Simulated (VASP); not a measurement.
Set up this calculation in VASP 6.6.1, as the native input.

* Task: electrostatic potential
* Functional: PBE
* Potentials or basis: VASP PAW PBE potentials, release 64 (Ca_sv, S)
* Cutoff: 520 eV
* k mesh: 6 × 6 × 4
* Occupations: gaussian, width 0.02 eV
* Spin: no spin polarisation
* Further INCAR settings: ALGO = Fast; EDIFF = 1e-06

The structure of CaS lies in POSCAR:

```
CaS                                     
1.0
    3.9462098006      0.0000000000      0.0000000000
    0.0000000000      3.9462098006      0.0000000000
    0.0000000000      0.0000000000      5.7720607918
  Ca              S             
     2     2
Direct
     0.0000000000000000    0.0000000000000000    1.0000000000000000
     0.5000000000000000    0.5000000000000000    0.5000000000000000
     0.5000000000000000    0.5000000000000000    0.0000000000000000
     0.0000000000000000    0.0000000000000000    0.5000000000000000
```

The cell comes from a database or a generator and needn't be the stable form of this composition.

These files were run (other wordings do the same):

INCAR

```
PREC = Accurate
ENCUT = 520
EDIFF = 1E-6
ISMEAR = 0
SIGMA = 0.02
LREAL = False
LASPH = True
NELM = 80
ALGO = Fast
ISIF = 2
LWAVE = False
LCHARG = True
GGA = PE
LVHAR = True
```

KPOINTS

```
Automatic mesh
0
Gamma
  6 6 4
```

Potentials or basis: VASP PAW PBE potentials, release 64 (Ca_sv, S).

Launch:

```bash
$ cat potpaw_PBE.64/Ca_sv/POTCAR potpaw_PBE.64/S/POTCAR > POTCAR
$ mpirun -np 1 vasp_std > vasp.out
```

It gave:

| Quantity | Value |
| --- | --- |
| Pressure | 2.5 GPa |
| Band gap on the k mesh | 2.28 eV |

Wall time 75 s on 1 thread of Intel(R) Xeon(R) Platinum 8488C (Sapphire Rapids) (shared host), peak memory 0.22 GiB.
